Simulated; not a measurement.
# H5ClO2: ¹⁷O NMR of the central transition

Cell: a structure deposited in the COD, ions relaxed with PBE at fixed cell.

Space group P2_1/c (No. 14); a = 3.9910, b = 12.0550, c = 6.6980 Å, β = 100.58°.

| site | Wyckoff | site symmetry | x | y | z |
| --- | --- | --- | --- | --- | --- |
| H1 | 4e | 1 | 0.3591 | 0.1515 | 0.9019 |
| H5 | 4e | 1 | 0.2087 | 0.1030 | 0.4056 |
| H9 | 4e | 1 | 0.6832 | 0.1982 | 0.0648 |
| H13 | 4e | 1 | 0.4164 | 0.1002 | 0.1532 |
| H17 | 4e | 1 | 0.2176 | 0.9819 | 0.3069 |
| Cl | 4e | 1 | 0.0062 | 0.3285 | 0.1502 |
| O25 | 4e | 1 | 0.3100 | 0.0584 | 0.3075 |
| O29 | 4e | 1 | 0.5381 | 0.1310 | 0.0232 |

One atom of each set is listed.

The numbers come from a DFT calculation (r2SCAN, plane waves and PAW, scalar-relativistic, 500 eV cutoff, Γ-centred 6×2×4 k-points, Fermi–Dirac smearing 0.02 eV).

¹⁷O has I = 5/2 and Q = -25.58 mb (Pyykkö 2018); at 23.5 T its Larmor frequency is ν₀ = 135.7 MHz. Only the quadrupole interaction is simulated: positions count from each site's isotropic chemical shift, and J coupling is left out, as are shift anisotropy and dipolar coupling, which fast spinning averages.

Problem. Give C_Q, η, the quadrupolar product P_Q = |C_Q|(1 + η²/3)^½, the second-order isotropic shift and the breadth of the pattern (fast magic-angle spinning) for each O site.

Solution. 

```
site         first shell  C_Q (MHz)     η  P_Q (MHz)  δ_QIS (ppm)  breadth (kHz)
 O25  3 H at 0.99–1.29 Å       9.78  0.49       10.2        -33.7           10.6
 O29  3 H at 1.01–1.13 Å       8.11  0.43       8.36        -22.8           7.17
```

δ_QIS = −(ν_Q²/30ν₀²)[I(I+1) − 3/4](1 + η²/3) × 10⁶ ppm with ν_Q = 3|C_Q|/[2I(2I−1)]; it falls as 1/B₀² in ppm, and the breadth as 1/B₀ in kHz.

At O25 and O29 V_zz stands upright on the plane through its three neighbours (within 10°) in each case.

The largest force is 0.5 eV/Å, so the atoms aren't at the calculated equilibrium and relaxing them would move these values.

Hardware: 1 thread of Arm Neoverse V1 (aarch64; 8 cores open to the job, memory cap 3.0 GiB, no GPU), a shared host with a load of 0.6 a core. Wall time 2.1 min, CPU time 2.1 min, peak memory 1.3 GiB.
